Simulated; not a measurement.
Input

```yaml
crystal:
  lattice:
    - [-1.3802885588, 1.3802885588, 1.3802885588]
    - [1.3802885588, -1.3802885588, 1.3802885588]
    - [1.3802885588, 1.3802885588, -1.3802885588]
  atoms:
    - { symbol: Mn, position: [0.0, 0.0, 0.0] }
hamiltonian:
  xc: r2scan
  pseudopotentials:
    kind: paw_fr
    paw:
      Mn: "pseudopotentials/Mn.paw"
basis:
  ecutwfc: 500
  fft_grid_basis: typed
kpoints:
  mp_grid: { grid: [16, 16, 16], shift: [0, 0, 0] }
magnetization:
  noncollinear: true
  spin_orbit: true
scf:
  occupations: { method: fermi_dirac, width: 0.1 }
```

Output

```
Engine: dft, x86_64-unknown-linux-gnu
Pseudopotentials: kind: paw_fr
Pseudopotential: Mn, paw_fr, valence charge 15, recommended cutoff 500 eV (meta_gga) 
Functional definition: r2SCAN
  parameter k0 = 0.174
  parameter k1 = 0.065
  parameter a1 = 4.9479
  exchange = r2scan_x(k0 = k0, k1 = k1, a1 = a1)
  correlation = r2scan_c
non-collinear run that drives no moment, with spin-orbit: no starting moment large enough to seed its density (crystal.atoms[].spin), no starting occupations that ask for one, no magnetisation constraint and no magnetic field, so the semilocal B_xc is pinned to zero
Crystal: 1 atoms, lattice volume = 10.519 Å³
Basis set: ecut = 500 eV, 249 PW (Γ), exchange–correlation on 72×72×72 points (64 copies of the dense FFT grid, shifted against one another)
Bands: 24, of which v1, the nominal top of the filled ones, is band 15 counted from 1 (14 counted from 0)
Symmetry: 48 space group operations + 48 with time reversal
Magnetic group: BNS 229.141 (UNI 1643), of the structure as read, at distance tolerance 2.2e-5 Å
k-points: 145 of 4096
Projection manifold: j_resolved (fully-relativistic pseudo-atomic orbitals)
Non-local potential: Mn, projectors of the file, l = 0: 3, l = 1: 4, l = 2: 6, l = 3: 2
PAW form: soft (Blöchl's): semilocal exchange-correlation on the pseudo side does not see the compensation charge
PAW frozen core: Mn, regenerated for the run's functional (the file was generated under x = pbe(κ = 0.804, μ = 0.2195149727645171), c = pbe(β = 0.06672455060314922))
PAW one-centre angular grid: Mn, 590 points (default); XC on 224 Gauss nodes
Initial density: superposition of atomic densities (chi_scale 0.1, normalization cell)
Initial wavefunctions: pseudopotential atomic-orbital guess
Functional: x = r2scan, c = r2scan; τ floored in thin density (d = 2e-4 eV/Å³)
SCF iter   1: F=—  HF=-3902.586488 eV  |F-HF|=—  |Δ(HF+E_count)|=         —  Δρ=1.44e-1  dr2=1.39e0  dr2_τ=1.13e-2  dr2_m=0.00e0 (ungated)  ethr=3.10e-3  |M|=0.00e0 ∫|m|=0.00e0 μB  |m|>n=0.0e0 m-floor=0.0e0 τ_xc=0.0e0  β_m=0.30  ⟨swp⟩=6.5  Hψ=9098  notcnv=0  defer=20
SCF iter   2: F=—  HF=-3902.303649 eV  |F-HF|=—  |Δ(HF+E_count)|=   2.83e-1  Δρ=3.77e-2  dr2=2.92e-2  dr2_τ=4.54e-3  dr2_m=0.00e0 (ungated)  ethr=3.10e-3  |M|=0.00e0 ∫|m|=0.00e0 μB  |m|>n=0.0e0 m-floor=0.0e0 τ_xc=0.0e0  β_m=0.31  ⟨swp⟩=3.2  Hψ=3981  notcnv=0  defer=152
SCF iter   3: F=—  HF=-3902.321159 eV  |F-HF|=—  |Δ(HF+E_count)|=   1.75e-2  Δρ=2.72e-2  dr2=1.46e-2  dr2_τ=2.60e-4  dr2_m=0.00e0 (ungated)  ethr=1.94e-4  |M|=0.00e0 ∫|m|=0.00e0 μB  |m|>n=0.0e0 m-floor=0.0e0 τ_xc=0.0e0  β_m=0.65  ⟨swp⟩=2.0  Hψ=2142  notcnv=0  defer=152
SCF iter   4: F=—  HF=-3902.336205 eV  |F-HF|=—  |Δ(HF+E_count)|=   1.50e-2  Δρ=7.00e-3  dr2=3.28e-3  dr2_τ=5.31e-6  dr2_m=0.00e0 (ungated)  ethr=9.70e-5  |M|=0.00e0 ∫|m|=0.00e0 μB  |m|>n=0.0e0 m-floor=0.0e0 τ_xc=0.0e0  β_m=0.83  ⟨swp⟩=2.0  Hψ=3322  notcnv=0  defer=152
SCF iter   5: F=—  HF=-3902.335589 eV  |F-HF|=—  |Δ(HF+E_count)|=   6.16e-4  Δρ=1.88e-3  dr2=2.44e-4  dr2_τ=7.07e-7  dr2_m=0.00e0 (ungated)  ethr=2.18e-5  |M|=0.00e0 ∫|m|=0.00e0 μB  |m|>n=0.0e0 m-floor=0.0e0 τ_xc=0.0e0  β_m=0.75  ⟨swp⟩=2.3  Hψ=2834  notcnv=0  defer=152
SCF iter   6: F=—  HF=-3902.335542 eV  |F-HF|=—  |Δ(HF+E_count)|=   4.68e-5  Δρ=4.32e-4  dr2=1.25e-5  dr2_τ=8.63e-8  dr2_m=0.00e0 (ungated)  ethr=1.63e-6  |M|=0.00e0 ∫|m|=0.00e0 μB  |m|>n=0.0e0 m-floor=0.0e0 τ_xc=0.0e0  β_m=0.87  ⟨swp⟩=2.1  Hψ=2088  notcnv=0  defer=152
SCF iter   7: F=—  HF=-3902.335544 eV  |F-HF|=—  |Δ(HF+E_count)|=   1.43e-6  Δρ=3.35e-5  dr2=8.01e-8  dr2_τ=1.05e-9  dr2_m=0.00e0 (ungated)  ethr=6.67e-10  |M|=0.00e0 ∫|m|=0.00e0 μB  |m|>n=0.0e0 m-floor=0.0e0 τ_xc=0.0e0  β_m=0.82  ⟨swp⟩=2.8  Hψ=5482  notcnv=0
SCF iter   8: F=-3902.335544 eV  HF=-3902.335544 eV  |F-HF|=1.13e-10  |Δ(HF+E_count)|=   1.41e-8  Δρ=1.95e-6  dr2=2.47e-10  dr2_τ=3.41e-12  dr2_m=0.00e0 (ungated)  ethr=5.34e-10  |M|=0.00e0 ∫|m|=0.00e0 μB  |m|>n=0.0e0 m-floor=0.0e0 τ_xc=0.0e0  ⟨swp⟩=1.0  Hψ=4472  notcnv=0
SCF 1 converged in 8 iterations: F = -3902.335544 eV  dr2 = 2.47e-10
SCF converged after 8 iterations
Magnetization: |M| = 0.0000 μB,  M = (+0.0000, +0.0000, +0.0000) μB
Absolute magnetization: 0.0000 μB (∫|m|)
  site 0: m = (+0.0000, +0.0000, +0.0000) μB, |m| = 0.0000 μB  (R = 0.99 Å)
Free energy (F): -3902.335544 eV
Harris-Foulkes:  -3902.335544 eV  (|F-HF|=1.13e-10)
Internal energy: -3902.278082 eV  (E = F + TS)
E sigma→0 (E₀):  -3902.306813 eV
Entropy (-TS):   -0.057462 eV (-57.462 meV/atom)
Fermi energy:    21.117056 eV
--- Per-component energies (eV) ---
  E_band       = -170.252242
  E_kinetic    = 308.697596
  E_local      = -1536.223019  (includes V_loc(G=0)·N_el)
  E_nonlocal   = 236.875944
  E_hartree    = 640.502489
  E_xc         = -112.141320
  E_vxc        = -165.326558  (∫ρ·V_xc dr)
  E_paw        = -1304.134134  (= ΣΔE_a)
  E_vpaw       = -306.636210  (= ΣTr[D̂ρ^β])
  E_aug_tail   = -0.000004  (compensation charges beyond the density's cutoff)
  E_vtau       = 11.354206  (kinetic-family band-sum trace: ∫τ·v_τ [+ j·A + Jᵃ·Aᵃ] dr)
  E_ewald      = -2135.572669
  E_core_change = -0.282965  (= ΣΔE_core)
  E_smearing   = -0.057462  (= −TS)
  E_closure    = -0.000000  (closes the sum)
  Σ components = -3902.335544   (vs F -3902.335544, Δ=0.00e0)
```

Launched by

```sh
dft run input.yaml --threads 1 --pin off --max-ram 3584MiB --backend cpu --events-out ev --progress --plain --runs-dir out
```

On 1 thread of Intel(R) Xeon(R) Platinum 8259CL CPU @ 2.50GHz (Skylake/Cascade Lake) (shared host) this took about 26 s of wall time and 21 s of CPU time.
